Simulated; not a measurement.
The calculation used DFT PBE, scalar-relativistic, plane waves, PAW, and for the lanthanide a 4f-in-core norm-conserving potential. All cells share a 690 eV cutoff and Γ-centred k meshes spaced at most about 0.3 Å⁻¹ (about 0.25 or finer for metals, 2π included). No spin polarisation.

All energies are static (0 K, no zero-point motion).

Two relaxed structures of TbSi₃W₂:

A.

Space group P-3m1 (No. 164). a = 4.253 Å, b = 4.253 Å, c = 6.738 Å, α = 90.00°, β = 90.00°, γ = 120.00°
```
atom  site  symmetry       x       y       z
  Tb    1b      -3m.  0.0000  0.0000  0.5000
  Si    2d       3m.  0.3333  0.6667  0.2539
  Si    1a      -3m.  0.0000  0.0000  0.0000
   W    2d       3m.  0.3333  0.6667  0.8783
```

B.

Space group P6/mmm (No. 191). a = 5.326 Å, b = 5.326 Å, c = 4.122 Å, α = 90.00°, β = 90.00°, γ = 120.00°
```
atom  site  symmetry       x       y       z
  Tb    1a     6/mmm  0.0000  0.0000  0.0000
  Si    3g       mmm  0.5000  0.5000  0.5000
   W    2c      -6m2  0.3333  0.6667  0.0000
```

Task: Which would you expect to be lower, and how large is the difference?

Result: A is lower, by 67 meV/atom. A has space group P-3m1 (No. 164), 17.6 Å³/atom and no gap on its mesh; B has space group P6/mmm (No. 191), 16.9 Å³/atom and no gap. Counting Si atoms around Tb and W (those within 1.25 times the shortest such distance or 1.15 times the sum of covalent radii, 1.27 where that leaves under three; a plus sign parts nearer from farther groups), A has Tb 6+2, W 7 and B has Tb 12, W 6. The lower one is the more open, so pressure narrows the difference. Both come from invented guesses. The lowest form computed isn't among them: it has space group P2_1/m (No. 11), 17.6 Å³/atom and lies 14 meV/atom below the best shown.

Spin–orbit coupling, which can matter for W, is left out. Cells relaxed within their symmetry can be saddle points. Some structure types and database cells were kept out of the candidates from the start, so a known form may be missing.

The lanthanide is trivalent by construction, without f bands, f moments or other valences.
